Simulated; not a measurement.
AgF in the zincblende structure, relaxed with r2SCAN, was run in a plane-wave code under altered settings. All numbers are computed, without spin polarisation but where a row says otherwise.

```xyz
2
Lattice="0.0000 2.6742 2.6742 2.6742 0.0000 2.6742 2.6742 2.6742 0.0000" Properties=species:S:1:pos:R:3 pbc="T T T"
Ag    0.0000    0.0000    0.0000
F     1.3371    1.3371    1.3371
```

The base run's other keys:
```yaml
kpoints:
  mp_grid: { grid: [4, 4, 4] }
hamiltonian:
  xc: hse06
scf:
  occupations: { method: fermi_dirac, width: 0.02 }
  n_extra_bands: 4
```

It takes 22 iterations with 725 plane waves at 420 eV and 8 k points, and leaves a mean stress of +2.35 GPa. The gap over this mesh is 1.891 eV. It ran on 4 threads of Arm Neoverse N1, on a shared host.

Outcomes, with energy and stress as changes against the base:
```tsv
setting	outcome	ΔF (meV/atom)	Δ mean stress (GPa)	gap on the mesh (eV)	iterations	wall time
PBE hybrid, exx coeff 1.0, omega 0.2078 1/Å	converged	–	-1.9	8.002	31	9.7 s
PBE hybrid, exx coeff 1.0, omega 0.1 1/Å	converged	–	-1.9	9.566	33	10 s
PBE hybrid, exx coeff 0.4, omega 0.2078 1/Å	converged	–	-0.4	3.056	26	9.1 s
PBE hybrid, exx coeff 0.5, omega 0.1 1/Å	converged	–	-0.7	4.621	23	8.7 s
kpoints.mp_grid.grid: [2, 2, 2]	converged	+55	+0.8	1.909	23	3.8 s
```
A dash marks a value that wasn't obtained or can't be compared. Stress is positive in compression. The base took 7.3 s.

- PBE hybrid, exx coeff 1.0, omega 0.2078 1/Å. That is 100 % exact exchange, screened with ω = 0.2078 1/Å, against HSE06's 25 % screened at 0.208 1/Å. The mean stress moves by -1.9 GPa and the gap on the mesh by +6.111 eV (to 8.002). Totals of different functionals aren't comparable.
- PBE hybrid, exx coeff 1.0, omega 0.1 1/Å. That is 100 % exact exchange, screened with ω = 0.1 1/Å, against HSE06's 25 % screened at 0.208 1/Å. The mean stress moves by -1.9 GPa and the gap on the mesh by +7.675 eV (to 9.566). Totals of different functionals aren't comparable. The program warns that on this mesh the truncation of the exchange isn't bounded, so part of the change can be an error of the mesh.
- PBE hybrid, exx coeff 0.4, omega 0.2078 1/Å. That is 40 % exact exchange, screened with ω = 0.2078 1/Å, against HSE06's 25 % screened at 0.208 1/Å. The mean stress moves by -0.4 GPa and the gap on the mesh by +1.165 eV (to 3.056). Totals of different functionals aren't comparable.
- PBE hybrid, exx coeff 0.5, omega 0.1 1/Å. That is 50 % exact exchange, screened with ω = 0.1 1/Å, against HSE06's 25 % screened at 0.208 1/Å. The mean stress moves by -0.7 GPa and the gap on the mesh by +2.730 eV (to 4.621). Totals of different functionals aren't comparable. The program warns that on this mesh the truncation of the exchange isn't bounded, so part of the change can be an error of the mesh.

Spin-orbit coupling is left out.

The program warns that its thresholds are loose for a hybrid's stress.

The meshes of the hybrids are coarse, so their gaps aren't converged to the digits shown.
